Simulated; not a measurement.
An ordered 4-atom cell of AlBSb2 on the zincblende lattice (P-4m2), relaxed with r2SCAN, was run under altered settings. All numbers are computed, without spin polarisation but where a row says otherwise.

```
CELL_PARAMETERS angstrom
4.00648 0.00000 0.00000
0.00000 4.00648 0.00000
0.00000 0.00000 5.88007
ATOMIC_POSITIONS crystal
B 0.00000 0.00000 0.00000
Sb 0.00000 0.50000 0.21485
Al 0.50000 0.50000 0.50000
Sb 0.50000 0.00000 0.78515
```

The base run's other keys:
```yaml
kpoints:
  mp_grid: { grid: [4, 4, 2] }
hamiltonian:
  xc: hse06
scf:
  occupations: { method: fermi_dirac, width: 0.02 }
  n_extra_bands: 5
```

It takes 20 iterations with 1835 plane waves at 420 eV and 12 k points, and leaves a mean stress of -0.60 GPa. The gap over this mesh is 0.565 eV. It ran on 4 threads of Arm Neoverse V1 (shared host).

Outcomes, with energy and stress as changes against the base:
```csv
setting,outcome,ΔF (meV/atom),Δ mean stress (GPa),gap on the mesh (eV),iterations,wall time
"PBE hybrid, exx coeff 0.75, omega 0.5 1/Å",converged,–,-1.2,0.641,27,19 s
"PBE hybrid, exx coeff 0.3, omega 0.2078 1/Å",converged,–,-0.4,0.688,27,17 s
scf.occupations: methfessel_paxton 0.5,converged,+1.9,0.0,0.554,25,16 s
```
A dash marks a value that wasn't obtained or can't be compared. Stress is positive in compression. The base took 15 s. The base's mesh is coarse for a hybrid, so its own values aren't converged.

- PBE hybrid, exx coeff 0.75, omega 0.5 1/Å. That is 75 % exact exchange, screened with ω = 0.5 1/Å, against HSE06's 25 % screened at 0.208 1/Å. The mean stress moves by -1.2 GPa and the gap on the mesh by +0.076 eV (to 0.641). Totals of different functionals aren't comparable.
- PBE hybrid, exx coeff 0.3, omega 0.2078 1/Å. That is 30 % exact exchange, screened with ω = 0.2078 1/Å, against HSE06's 25 % screened at 0.208 1/Å. The mean stress moves by -0.4 GPa and the gap on the mesh by +0.122 eV (to 0.688). Totals of different functionals aren't comparable.
- scf.occupations: methfessel_paxton 0.5. The free energy moves by +1.9 meV an atom, the mean stress by 0.0 GPa and the gap on the mesh by -0.011 eV (to 0.554). The term −TS is +3.9 meV an atom, of a sign that arises since this scheme's broadening is partly negative. The width begins to be felt.

No spin-orbit coupling is included; it can move band edges with weight on the heavy atoms by tenths of an eV.

The stress of a hybrid is loosely converged in these runs.

The meshes of the hybrids are coarse, so their gaps aren't converged to the digits shown.
